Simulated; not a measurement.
Theory: DFT PBE, scalar-relativistic, plane waves, PAW. All cells share a 420 eV cutoff and Γ-centred k meshes spaced at most about 0.3 Å⁻¹ (about 0.25 or finer for metals, 2π included). No spin polarisation.

All energies are static (0 K, no zero-point motion).

Question: Order these relaxed structures of MgZr4N2 by energy, lowest first, with the energy over the lowest of them.
A.

```
Mg Zr N
1.0
     3.27366    0.00000    0.00000
    -1.63683    2.83508    0.00000
     0.00000    0.00000   13.07711
Mg Zr N
1 4 2
Direct
  0.00000 0.00000 0.00000
  0.66667 0.33333 0.79764
  0.33333 0.66667 0.60514
  0.33333 0.66667 0.20236
  0.66667 0.33333 0.39486
  0.00000 0.00000 0.70041
  0.00000 0.00000 0.29960
```

B.

```
Mg Zr N
1.0
     3.28464    0.00000    0.00000
    -1.64232    2.84459    0.00000
     0.00000    0.00000   26.03368
Mg Zr N
2 8 4
Direct
  0.66667 0.33333 0.75000
  0.33333 0.66667 0.25000
  0.00000 0.00000 0.85217
  0.66667 0.33333 0.94765
  0.00000 0.00000 0.14783
  0.33333 0.66667 0.05235
  0.00000 0.00000 0.64783
  0.66667 0.33333 0.55235
  0.00000 0.00000 0.35217
  0.33333 0.66667 0.44765
  0.33333 0.66667 0.89734
  0.66667 0.33333 0.10266
  0.33333 0.66667 0.60266
  0.66667 0.33333 0.39734
```

Answer: B (0 meV/atom), A (15 meV/atom). Forms: B P6_3/mmc; A P-3m1. Counting Mg or Zr atoms around N (for each partner element, those within 1.25 times its shortest distance or 1.15 times the sum of covalent radii, where it is the nearest in units of that sum or under 1.3): B has N 6; A has N 6. Both come from invented guesses.

The k mesh leaves some 4 meV/atom of noise in the energy of each metallic cell. Cells relaxed within their symmetry can be saddle points. Some candidate types were left out of the draw beforehand, so a known form may be missing.
